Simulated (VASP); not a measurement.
# Li₂: atomisation energy, by potentials

Li₂, molecule in box, 2 atoms in the cell.

| Potentials | Atomisation energy (eV) | Shortest bond (Å) | Time (s) |
|---|---|---|---|
| Li_GW | 0.86 | 2.737 | 26 |
| Li | 0.86 | 2.737 | 25 |

## Input of the first row

INCAR.step1:
```
PREC     = Accurate       # precision mode
ENCUT    = 220            # plane-wave cutoff, eV
EDIFF    = 1E-6           # SCF threshold, eV
ISMEAR   = 0              # smearing method
SIGMA    = 0.002          # smearing width, eV
LREAL    = False          # projectors in reciprocal space
LASPH    = True           # aspherical terms in the spheres
ALGO     = All            # electronic algorithm
NELM     = 300            # most SCF steps
LWAVE    = False          # write WAVECAR
LCHARG   = False          # write CHGCAR
GGA      = PE             # functional
ISYM     = 0            
ISPIN    = 2              # spin polarisation
MAGMOM   = 1              # initial moments
ISEARCH  = 1            
LMAXMIX  = 4              # l up to which the mixer works
NBANDS   = 6              # bands
```

INCAR.step2:
```
PREC     = Accurate       # precision mode
ENCUT    = 220            # plane-wave cutoff, eV
EDIFF    = 1E-6           # SCF threshold, eV
ISMEAR   = 0              # smearing method
SIGMA    = 0.01           # smearing width, eV
LREAL    = False          # projectors in reciprocal space
LASPH    = True           # aspherical terms in the spheres
ALGO     = Normal         # electronic algorithm
NELM     = 120            # most SCF steps
LWAVE    = False          # write WAVECAR
LCHARG   = False          # write CHGCAR
GGA      = PE             # functional
ISYM     = 0            
IBRION   = 2              # ionic algorithm
NSW      = 40             # ionic steps
EDIFFG   = -0.01          # ionic threshold
```

KPOINTS:
```
Automatic mesh
0
Gamma
  1 1 1
  0 0 0
```

POSCAR.step1:
```
Li
1.0
   12.0000000000      0.0000000000      0.0000000000
    0.0000000000     12.4000000000      0.0000000000
    0.0000000000      0.0000000000     12.8000000000
Li
1
Direct
    0.5000000000      0.5000000000      0.5000000000
```

POSCAR.step2:
```
Li
1.0
   12.7400000000      0.0000000000      0.0000000000
    0.0000000000     12.7400000000      0.0000000000
    0.0000000000      0.0000000000     12.7400000000
Li
2
Direct
    0.4999997295      0.4999994748      0.3923157871
    0.5000002705      0.5000005252      0.6076842129
```

Commands (each step's output is kept before the next begins):
```
cat potpaw_PBE.64/Li_GW/POTCAR > POTCAR
cp INCAR.step1 INCAR
cp POSCAR.step1 POSCAR
mpirun -np 4 vasp_gam > vasp.out
rm WAVECAR CHG
cp INCAR.step2 INCAR
cp POSCAR.step2 POSCAR
mpirun -np 4 vasp_gam > vasp.out
```

Changes of the last row against the first:
```
- cat potpaw_PBE.64/Li_GW/POTCAR > POTCAR
+ cat potpaw_PBE.64/Li/POTCAR > POTCAR
```

VASP 6.6.1 took 26 s on 4 cores (Intel Xeon Platinum 8375C @ 2.90GHz (Ice Lake)), a shared host.
